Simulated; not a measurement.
Elements on the sites of an ideal caesium chloride lattice, at a guessed lattice constant:

```xyz
20
Lattice="0.0000 -6.1361 0.0000 6.1361 0.0000 3.0680 -3.0680 0.0000 6.1361" Properties=species:S:1:pos:R:3 pbc="T T T"
Al    1.5340   -1.5340    1.5340
Al    1.5340   -1.5340    7.6701
Al    1.5340   -4.6021    1.5340
Al    1.5340   -4.6021    4.6021
Al    4.6021   -4.6021    4.6021
Ti    1.5340   -1.5340    4.6021
Ti    1.5340   -4.6021    7.6701
Ti    4.6021   -1.5340    4.6021
Ti   -1.5340   -1.5340    4.6021
Ti   -1.5340   -4.6021    4.6021
Ni    0.0000   -3.0680    0.0000
Ni    0.0000   -3.0680    3.0680
Ni    0.0000   -3.0680    6.1361
Ni    0.0000    0.0000    0.0000
Ni    0.0000    0.0000    3.0680
Ni    0.0000    0.0000    6.1361
Ni    3.0680   -3.0680    3.0680
Ni    3.0680    0.0000    3.0680
Ni    3.0680    0.0000    6.1361
Pt    3.0680   -3.0680    6.1361
```

Cell and atoms were relaxed without symmetry on coarser meshes and computed once more. These are results of DFT PBE, scalar-relativistic, plane waves, PAW, not measurements.

Settings: cutoff 420 eV, Γ-centred mesh 6×5×5 on the computed 20-atom cell, Gaussian smearing of 0.10 eV; no spin polarisation.

The relaxation ran on 2×2×2 (shifted) and then 4×3×3 k points with a smearing of 0.1 eV, from sites shaken by 0.02 Å.

What does the relaxation give?

A volume of 13.23 Å³/atom and no gap on the mesh. It lies 0.57 eV/atom below the elements' standard states (static lattices, no corrections for gases). The atoms leave their sites by 0.09 Å (root mean square) and 0.13 Å at most, and the cell stretches by up to 0.8 % at fixed volume.

```
Al Ti Ni Pt
1.0
    -0.02114   -5.99450   -0.00584
     5.95796    0.02538    2.97052
    -2.97211   -0.00492    5.92744
Al Ti Ni Pt
5 5 9 1
Direct
  0.25476 0.30297 0.09966
  0.24486 0.69738 0.90456
  0.74425 0.30122 0.10434
  0.75564 0.49490 0.49597
  0.75359 0.90117 0.29439
  0.24124 0.48992 0.50450
  0.75827 0.69843 0.90662
  0.24553 0.90428 0.28084
  0.24351 0.09714 0.71499
  0.75523 0.11755 0.69418
  0.51625 0.99310 0.99669
  0.48537 0.20335 0.40961
  0.50013 0.39653 0.79444
  0.98280 0.00786 0.99348
  0.01348 0.18734 0.40040
  0.99959 0.40172 0.81090
  0.49619 0.60412 0.20110
  0.00521 0.59615 0.20553
  0.00227 0.80394 0.58465
  0.49925 0.80327 0.59722
```

Spin-orbit coupling is left out, which matters for the bands of heavy elements. Spin polarisation was left out, and a magnetic state may lie lower.

Cost: 2 runs of about 10 core-minutes in all (earlier runs that led there not counted), on AMD EPYC 9R45 (Zen 5) (shared hosts).